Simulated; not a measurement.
The calculation used DFT PBE, scalar-relativistic, plane waves, PAW. All cells share a 420 eV cutoff and Γ-centred k meshes spaced about 0.3 Å⁻¹ or finer (0.25 for metals, 2π included). No spin polarisation in the final relaxations.

Each of these unrelaxed guesses is relaxed in cell and atoms within its symmetry. A guess keeps its type if space group and coordination stay and the shape of the cell changes little (axis ratios within about 15 %, angles within 6°); the volume may change.

1. Ge5Pt

```
CELL_PARAMETERS angstrom
3.20960 -2.86931 0.00000
3.20960 2.86931 0.00000
-1.85816 0.00000 6.55966
ATOMIC_POSITIONS crystal
Ge 0.23428 0.87982 0.70554
Ge 0.12018 0.76572 0.29446
Ge 0.76572 0.12018 0.29446
Ge 0.87982 0.23428 0.70554
Ge 0.00000 0.00000 0.00000
Pt 0.50000 0.50000 0.50000
```

2. Zr2F

```
CELL_PARAMETERS angstrom
1.48974 0.86010 5.30879
-1.48974 0.86010 5.30879
0.00000 -1.72021 5.30879
ATOMIC_POSITIONS crystal
Zr 0.25000 0.25000 0.25000
Zr 0.75000 0.75000 0.75000
F 0.00000 0.00000 0.00000
```

Question: Which guesses survive the relaxation?

Answer: Guess 2 keeps its type.

```
guess  kept  start group  end group  V start (Å³/atom)  V end  b/a and c/a, end over start  nearest neighbours start  nearest neighbours end
    1    no         C2/m       C2/m               20.1   20.3                   1.12, 0.94              Ge 2/4, Pt 4            Ge 5/8, Pt 8
    2   yes         R-3m       R-3m               13.6   17.6                   1.00, 1.02                 F 6, Zr 3               F 6, Zr 3
```

Neighbours count within 15 % of an atom's shortest distance; end groups are read at 0.02 Å (0.05 Å in metals).

These runs have no spin–orbit coupling, which can matter for Pt. In Zr2F R-3m an odd number of electrons in the primitive cell allows no gap without spin; a larger cell or a magnetic state could open one. Cells relaxed within their symmetry can be saddle points.

In counts of neighbours, a slash parts the counts of unlike sites.

Time and hardware: 4 of the runs behind this (PBE cell relaxation; inputs of 3 to 6 atoms) needed 68 s to 7.8 min of wall time each, on one thread of Arm Neoverse V2 or Intel Xeon at 2.5 GHz (Skylake/Cascade Lake). Launch command: `dft run input.yaml --threads 1 --pin off --max-ram 2560MiB --backend cpu --events-out ev --progress --plain --runs-dir out`. The hosts were shared, and the program was a development build.
